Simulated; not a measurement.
ZnO5 (P3m1) at 2 levels of theory

One geometry, relaxed with PBE; plane waves with PAW potentials, scalar-relativistic. Collinear spin in the rows PBE; the others have none, so their zero moments are imposed. Gaps are the least over mesh and band path; pressure is positive in compression.

```yaml
crystal:
  lattice:
    - [3.29958, 0.00000, 0.00000]
    - [-1.64979, 2.85752, 0.00000]
    - [0.00000, 0.00000, 12.43839]
  atoms:
    - { symbol: Zn, position: [0.00000, 0.00000, 0.01406] }
    - { symbol: O, position: [0.66667, 0.33333, 0.28507] }
    - { symbol: O, position: [0.66667, 0.33333, 0.38307] }
    - { symbol: O, position: [0.00000, 0.00000, 0.61797] }
    - { symbol: O, position: [0.00000, 0.00000, 0.71594] }
    - { symbol: O, position: [0.33333, 0.66667, 0.01389] }
```

```csv
level,cutoff (eV),k mesh,gap (eV),pressure (GPa),largest moment (μB)
PBE,420,12×12×4,0.05,0.0,0.56
```

Problem. What comes out on the same cell with r2SCAN?

Solution.
```csv
level,cutoff (eV),k mesh,gap (eV),pressure (GPa),largest moment (μB)
r2SCAN,500,12×12×4,0,-5.0,0.00
```

The cell holds layers, chains or molecules and no dispersion correction was added, so their binding is poorly described. Spin polarisation was left out for ZnO5 (a zero moment there is imposed), and a magnetic state may lie lower. The smearing is narrow for a metal on this mesh.

The cell was found from a proposed guess, not taken from experiment.

Timing: 4 of the runs behind this (inputs of 6 atoms) needed 32 s to 8.6 min of wall time each, on one thread of Intel Xeon Platinum 8488C (Sapphire Rapids). Of these: PBE cell relaxation (2 runs), 32 s to 8.6 min each; r2SCAN single point, 4.8 min. Each time covers all that its run computed. The hosts were shared, so the times are rough. The program was a development build.
